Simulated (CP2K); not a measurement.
CuO:

```
CELL_PARAMETERS angstrom
3.17550 0.00000 0.00000
0.00000 3.17550 0.00000
0.00000 0.00000 4.64953
ATOMIC_POSITIONS crystal
Cu 0.00000 0.00000 0.00000
Cu 0.50000 0.50000 0.00000
O 0.50000 0.00000 0.26700
O 0.00000 0.50000 0.73300
```

The cell was built by a generator and needn't be a form met in nature.

Program: CP2K 2026.2. Alike in all runs: task band structure; no spin polarisation; cell as given; k mesh 8 × 8 × 6.

Question: Order these runs on this cell by their pressure, lowest first.
A. level PBE; potentials or basis POTENTIAL_UZH Cu GTH-PBE-q11, O GTH-PBE-q6; TZVP-MOLOPT-PBE-GTH basis; smearing fermi-dirac 0.05 eV; NGRIDS 4; bands added on the path 6
B. level PBEsol; potentials or basis POTENTIAL_UZH Cu GTH-PBE-q11, O GTH-PBE-q6; TZVP-MOLOPT-PBE-GTH basis; smearing fermi-dirac 0.0259 eV; NGRIDS 5; bands added on the path 2
C. level LDA; potentials or basis GTH_POTENTIALS Cu GTH-PADE-q11, O GTH-PADE-q6; TZVP-MOLOPT-PBE-GTH basis; smearing fermi-dirac 0.05 eV; NGRIDS 4; bands added on the path 2

Answer: C (6.9 GPa), B (13.6 GPa), A (19.6 GPa).

Caveats: the basis of atomic orbitals isn't converged, which shifts pressures, moduli and gaps; the run has no spin polarisation; so large a pressure means that the cell lies far from this level's equilibrium, or that cutoff or potentials fall short (some runs); the potentials were made for another functional, which shifts forces and pressure (some runs).

Wall time of the runs with 4 atoms in the input: PBEsol band structure, 77 s; LDA band structure, 84 s; PBE band structure, 85 s. They ran on 2 MPI ranks of Arm Neoverse V1. Launch command: `OMP_NUM_THREADS=1 mpirun -n 2 cp2k.psmp -i cuo_bands.inp -o cuo_bands.out`. The times give a sense of scale, and aren't a controlled comparison. The hosts were shared with other jobs, which can slow a run.
